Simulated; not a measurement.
The guess for WSeS was proposed by analogy with related compounds (P-6m2, No. 187). Its size is a guess.

```cif
data_structure
_symmetry_space_group_name_H-M 'P-6m2'
_symmetry_Int_Tables_number 187
_cell_length_a 3.2200
_cell_length_b 3.2200
_cell_length_c 13.8000
_cell_angle_alpha 90.000
_cell_angle_beta 90.000
_cell_angle_gamma 120.000
_cell_volume 123.91
loop_
_atom_site_label
_atom_site_type_symbol
_atom_site_symmetry_multiplicity
_atom_site_Wyckoff_symbol
_atom_site_fract_x
_atom_site_fract_y
_atom_site_fract_z
_atom_site_occupancy
W1 W 1 a 0.00000 0.00000 0.00000 1
W2 W 1 d 0.33333 0.66667 0.50000 1
Se1 Se 2 g 0.00000 0.00000 0.37900 1
S1 S 2 h 0.33333 0.66667 0.11300 1
```

All numbers below come from DFT PBE, scalar-relativistic, plane waves, PAW. Cutoff 420 eV, Gaussian smearing, Γ-centred meshes. Cell and atoms relax first on a coarse mesh, the cell is then made exact in the group found at 0.06 to 0.08 Å, and last on a converged mesh; the steps can't lower the symmetry of their start. No spin polarisation.

A guess keeps its type if space group and coordination stay and the shape of the cell changes little (axis ratios within about 15 %, angles within 6°); the volume may change.

Question: Does it keep its structure type, or change into something else?

Answer: It keeps its type. The symmetry stays P-6m2 (No. 187). The volume per atom grows by 10.9 %, from 20.7 to 22.9 Å³. The shortest distance stays 2.43 Å (W–S). The ratio c/a of the conventional cell changes by a factor of 1.08. Counting neighbours within 15 % of an atom's shortest distance, the start has S 3, Se 3, W 6 and the end S 3, Se 3, W 6.

Energies over the elements count from the elements' standard structures at the same level, with no fitted energy shifts.

Question: At what energy does it end?

Answer: −0.684 eV/atom. It lies below the elements, which doesn't yet make it stable against other compounds or structures.

The last run used a 12×12×2 mesh (in the run's order of axes) for its 6-atom cell and Gaussian smearing of 0.02 eV. Weakly bound directions are ill-defined at this level, which has no dispersion term. These runs have no spin–orbit coupling, which can matter for W. The reference forms of S and Se are held partly by dispersion forces, which this level lacks. Symmetry constrained the relaxation, so the result can be a saddle point.

Timing: of two of the runs behind this (PBE cell relaxation; inputs of 6 atoms), the shorter took 12 s of wall time and the longer 3.7 min, on one thread of Arm Neoverse V2. Launch command: `dft run input.yaml --threads 1 --pin off --max-ram 2560MiB --backend cpu --events-out ev --progress --plain --runs-dir out`. The hosts were shared, and the program was a development build.
